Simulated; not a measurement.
Structure search for NaB3

Method: DFT PBE, scalar-relativistic, plane waves, PAW. Settings: cutoff 420 eV, Γ-centred meshes spaced at most about 0.3 Å⁻¹, and about 0.25 Å⁻¹ or finer for metals (2π included), Gaussian smearing. No spin polarisation.

Formation energies are uncorrected and refer to the elements' standard structures at the same level.

All energies are static (0 K, no zero-point motion). Only the structures computed here compete, so a lower one can exist.

Invented guesses were relaxed alike, and ends that match in structure were merged. ΔE counts from the first row. Coordination counts B atoms around Na (those within 1.25 times the shortest such distance or 1.15 times the sum of covalent radii; a plus sign parts nearer from farther groups). The ends were matched against large subsets of the Crystallography Open Database and the Materials Project, so a missing match doesn't prove that a structure is unreported.

| # | reached from | type and space group | atoms | Å³/atom | coordination | ΔE (meV/atom) | gap on mesh (eV) | in databases |
| --- | --- | --- | --- | --- | --- | --- | --- | --- |
| 1 | Ni3Sb type (Pmmn) | Pmmn (No. 59) | 8 | 10.4 | Na 10 | 0 | 0.00 | no match |
| 2 | GeP3 type (R-3m) | R-3m (No. 166) | 8 | 11.9 | Na 6+6 | 632 | 0.00 | no match |
| 3 | TaIr3 type (Pm-3m) | Cu3Au (L1_2), Pm-3m (No. 221) | 4 | 8.9 | Na 12 | 1570 | 0.00 | no match |
| 4 | A15 type (Pm-3n) | A15, Pm-3n (No. 223) | 8 | 10.0 | Na 12 | 1803 | 0.00 | no match |

The lowest: Space group Pmmn (No. 59), orthorhombic, a = 2.964 Å, b = 4.910 Å, c = 5.736 Å. Around Na lie 2 B at 2.63 Å, 6 B at 2.83–2.88 Å, 6 Na at 2.96–3.04 Å and 2 B at 3.08 Å; around B on a site of symmetry m lie 2 B at 1.63–1.69 Å, 2 B at 1.87 Å, 2 B at 2.08 Å, 3 Na at 2.83–2.88 Å, 2 B at 2.96 Å, 1 Na at 3.08 Å and 4 B at 3.11 Å; around B on a site of symmetry mm2 lie 2 B at 1.69 Å, 4 B at 1.87 Å and 2 Na at 2.63 Å. Its energy over the elements is +0.25 eV/atom. The separate elements lie lower, so it is unstable against them. An observed structure of this formula, if there is one, may be missing.

```
Na B
1.0
     2.96356    0.00000    0.00000
     0.00000    4.90974    0.00000
     0.00000    0.00000    5.73556
Na B
2 6
Direct
  0.00000 0.00000 0.58778
  0.50000 0.50000 0.41222
  0.00000 0.16564 0.10538
  0.00000 0.83436 0.10538
  0.50000 0.66564 0.89462
  0.50000 0.33436 0.89462
  0.50000 0.00000 0.96692
  0.00000 0.50000 0.03308
```

The second: Space group R-3m (No. 166), trigonal, a = 5.903 Å, c = 9.496 Å. Na has 6 B at 2.52–2.65 Å and 6 B at 3.12 Å; B has 4 B at 1.72–1.73 Å, 1 B at 2.44 Å and 2 Na at 2.52–2.65 Å. Counting B atoms around Na, the first has Na 10 and the second has Na 6+6. The first holds B–B nets (shortest 1.63 Å); the second holds B–B units of three or more atoms (shortest 1.72 Å). Cells relaxed within their symmetry can be saddle points. Some candidate types were left out of the draw beforehand, so a known form may be missing.
